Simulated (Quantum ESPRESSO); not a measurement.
## TaP under changes of volume

One of the cells (18.262 Å³/atom); the others are scaled copies at fixed shape and fractional positions:

```
CELL_PARAMETERS angstrom
2.91870 0.00000 0.00000
-1.45935 2.52767 0.00000
0.00000 0.00000 4.95067
ATOMIC_POSITIONS crystal
Ta 0.00000 0.00000 0.50000
P 0.00000 0.00000 0.00000
```

The cell was built by a generator and needn't be a form met in nature.

- Program: Quantum ESPRESSO 7.5
- Functional: PBE
- Potentials or basis: SSSP 1.3 efficiency PBE
- Cutoff: 748 eV
- Density cutoff: 5987 eV
- k mesh: 10 × 10 × 6
- Occupations: fermi-dirac, width 0.05 eV
- Spin: no spin polarisation

```csv
volume (Å³/atom),energy over the lowest point (meV/atom),pressure (GPa)
17.166,29.09,9.2
17.531,?,?
17.897,2.59,2.6
18.262,0.00,-0.3
18.627,3.67,-2.9
18.992,13.00,-5.2
19.358,27.46,-7.4
```

Task: What does the run at 17.531 Å³/atom give?

Result: Energy over the lowest point 12.06 meV/atom; pressure 5.8 GPa.

Worked out: A Birch-Murnaghan fit of order 3 (a polynomial in V^(-2/3)) to the other rows has its minimum at 18.22 Å³/atom with B0 = V·E''(V) = 138 GPa and B' = 3.9 at fixed shape and positions, which overstates the stiffness. It gives 12.05 meV/atom at 17.531 Å³/atom, against the run's 12.06, and -dE/dV = 5.8 GPa, against 5.8.

Energies are extrapolated to zero smearing.

Run times: 7 timed runs behind this (PBE single point; inputs of 2 atoms) took 30 to 38 s of wall time each (median 37 s), on one thread of Arm Neoverse V1. Launch command: `OMP_NUM_THREADS=1 pw.x -in pw.in > pw.out`. The hosts were shared with other jobs, which can slow a run.
